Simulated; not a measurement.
SbAs (flat honeycomb layer), DFT, PBE, norm-conserving pseudopotentials, the program's default files, scalar-relativistic, on 1 thread of Intel(R) Xeon(R) 6975P-C (Granite Rapids) (shared host).

Command: `dft run input.yaml --threads 1 --pin off --max-ram 3584MiB --backend cpu --events-out ev --progress --plain --runs-dir out`

```yaml
crystal:
  lattice:
    - [4.7033553264, 0.0, 0.0]
    - [-2.3516776632, 4.0732251957, 0.0]
    - [0.0, 0.0, 16.0]
  atoms:
    - { symbol: As, position: [0.3333333333, 0.6666666667, 0.5] }
    - { symbol: Sb, position: [0.6666666667, 0.3333333333, 0.5] }
kpoints:
  mp_grid: { grid: [12, 12, 1] }
scf:
  occupations: { method: fermi_dirac, width: 0.03 }
hamiltonian:
  xc: pbe
  pseudopotentials: { kind: nc }
output:
  forces: true
  stress: true
  eigenvalues: true
efield:
  axis: 3
  amplitude: 0
  dipole_correction: true
```

How large is the problem that the program sets up?

19 irreducible k-points, 26795 plane waves at Γ, 19 bands.

About how long does it take, and how much memory?

27 s of wall time for 7 SCF iterations, with a peak of 0.94 GiB. Times on shared machines scatter by tens of per cent.
